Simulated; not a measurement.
Method: DFT PBE, scalar-relativistic, plane waves, PAW. All cells share a 420 eV cutoff and Γ-centred k meshes spaced about 0.3 Å⁻¹ or finer (0.25 for metals, 2π included). No spin polarisation.

Temperature and zero-point effects are left out.

Compare these two cells of BaAgF3, each relaxed at this level.

1. Space group R3c (No. 161), trigonal, a = 6.504 Å, c = 16.667 Å. Ba has 6 F at 2.59–2.63 Å and 4 Ag at 3.68–3.86 Å; Ag has 3 F at 2.42 Å, 3 F at 2.65 Å and 4 Ba at 3.68–3.86 Å; around F lie 1 Ag at 2.42 Å, 2 Ba at 2.59–2.63 Å and 1 Ag at 2.65 Å.

2. Space group R32 (No. 155), trigonal, a = 6.339 Å, c = 9.714 Å. Ba is surrounded by 6 F at 2.61 Å; Ag has 3 F at 2.26 Å; F has 1 Ag at 2.26 Å and 2 Ba at 2.61 Å.

Question: Which is lower in energy, and by how much?

Answer: Cell 1 is lower, by 28 meV/atom. Cell 1 has space group R3c (No. 161), 20.4 Å³/atom and a gap of 2.13 eV on its mesh; cell 2 has space group R32 (No. 155), 22.5 Å³/atom and a gap of 2.58 eV. Counting F atoms around Ag and Ba (those within 1.25 times the shortest such distance or 1.15 times the sum of covalent radii, 1.27 where that leaves under three; a plus sign parts nearer from farther groups; the shortest distance is added where it exceeds 1.18 times the sum of covalent radii), cell 1 has Ba 6, Ag 3+3 from 2.4 Å and cell 2 has Ba 6, Ag 3. The denser one is the lower, and pressure would at first widen the difference. Both come from trial cells of a structure search, whose lowest cell (Cmcm, 18.4 Å³/atom) lies 16 meV/atom below the lower of the two.

Kohn–Sham gaps at this level usually fall short of measured ones. Cells relaxed within their symmetry can be saddle points. Some structure types and database cells were kept out of the candidates from the start, so a known form may be missing.

Timing: 3 of the runs behind this (PBE cell relaxation; inputs of 5 to 10 atoms) took 1.8 to 8.4 min of wall time each, on one thread of Intel Xeon Platinum 8375C (Ice Lake). Launch command: `dft run input.yaml --threads 1 --pin off --max-ram 2560MiB --backend cpu --events-out ev --progress --plain --runs-dir out`. The hosts were shared with other jobs. The program was a development build.
